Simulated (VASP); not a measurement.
# Si: band gap with a hybrid functional, by functional

Si, Fd-3m (no. 227), 2 atoms in the cell.

| Functional | Gap, path and mesh (eV) | Direct gap, path and mesh (eV) | Gap on the mesh (eV) | Direct gap at Γ (eV) | Time (s) |
|---|---|---|---|---|---|
| B3LYP (VWN5) | 1.81 | 3.85 | 1.95 | 3.85 | 328 |
| PBE0-1/3 | 2.26 | 4.49 | 2.40 | 4.49 | 307 |
| RSHXLDA | 5.67 | 7.95 | 5.81 | 7.95 | 416 |
| sX-LDA | 0.85 | 3.04 | 0.99 | 3.07 | 319 |

## Input of the first row

INCAR.step1:
```
SYSTEM = Si
PREC     = Accurate       ! precision mode
ENCUT    = 450            ! plane-wave cutoff, eV
EDIFF    = 1E-5           ! SCF threshold, eV
ISMEAR   = 0              ! smearing method
SIGMA    = 0.02           ! smearing width, eV
LREAL    = .FALSE.        ! projectors in reciprocal space
LASPH    = .TRUE.         ! aspherical terms in the spheres
GGA_COMPAT= .FALSE.      
ALGO     = Normal         ! electronic algorithm
NELM     = 150            ! most SCF steps
ISIF     = 2              ! what is computed and relaxed
LWAVE    = .TRUE.         ! write WAVECAR
LCHARG   = .FALSE.        ! write CHGCAR
GGA      = PE             ! functional
NBANDS   = 11             ! bands
KPAR     = 4             
```

INCAR.step2, as INCAR.step1 but for:
```
- EDIFF = 1E-5
- LWAVE = .TRUE.
- GGA = PE
+ EDIFF = 1E-6
+ LWAVE = .FALSE.
+ ISTART = 1
+ GGA = B5
+ LHFCALC = .TRUE.
+ AEXX = 0.2
+ AGGAX = 0.72
+ AGGAC = 0.81
+ ALDAC = 0.19
+ PRECFOCK = Fast
+ HFRCUT = -1
```

KPOINTS:
```
k-points
0
Gamma
  6 6 6
```

KPOINTS_OPT:
```
path GXWKGLUWLK,UX
6
line-mode
reciprocal
 0.0000000000  0.0000000000  0.0000000000  G
 0.5000000000  0.0000000000  0.5000000000  X

 0.5000000000  0.0000000000  0.5000000000  X
 0.5000000000  0.2500000000  0.7500000000  W

 0.5000000000  0.2500000000  0.7500000000  W
 0.3750000000  0.3750000000  0.7500000000  K

 0.3750000000  0.3750000000  0.7500000000  K
 0.0000000000  0.0000000000  0.0000000000  G

 0.0000000000  0.0000000000  0.0000000000  G
 0.5000000000  0.5000000000  0.5000000000  L

 0.5000000000  0.5000000000  0.5000000000  L
 0.6250000000  0.2500000000  0.6250000000  U

 0.6250000000  0.2500000000  0.6250000000  U
 0.5000000000  0.2500000000  0.7500000000  W

 0.5000000000  0.2500000000  0.7500000000  W
 0.5000000000  0.5000000000  0.5000000000  L

 0.5000000000  0.5000000000  0.5000000000  L
 0.3750000000  0.3750000000  0.7500000000  K

 0.6250000000  0.2500000000  0.6250000000  U
 0.5000000000  0.0000000000  0.5000000000  X
```

POSCAR:
```
Si
1.0
    0.0000000000      2.7218511865      2.7218511865
    2.7218511865      0.0000000000      2.7218511865
    2.7218511865      2.7218511865      0.0000000000
Si
2
Direct
    0.5000000000      0.5000000000      0.5000000000
    0.7500000000      0.7500000000      0.7500000000
```

Commands (each step's output is kept before the next begins):
```
cat potpaw_PBE.64/Si/POTCAR > POTCAR
cp INCAR.step1 INCAR
mpirun -np 4 vasp_std > vasp.out
cp INCAR.step2 INCAR
mpirun -np 4 vasp_std > vasp.out
```

Changes of the last row against the first:
```
(step 2)
- GGA = B5
- AEXX = 0.2
- AGGAX = 0.72
- AGGAC = 0.81
- ALDAC = 0.19
- HFRCUT = -1
+ GGA = CA
+ LTHOMAS = True
+ HFSCREEN = 1.8
+ ALDAC = 1.0
+ AGGAC = 1.0
```

VASP 6.6.1 took 328 s on 4 cores (Intel Xeon Platinum 8259CL @ 2.50GHz (Skylake/Cascade Lake)), a shared host.
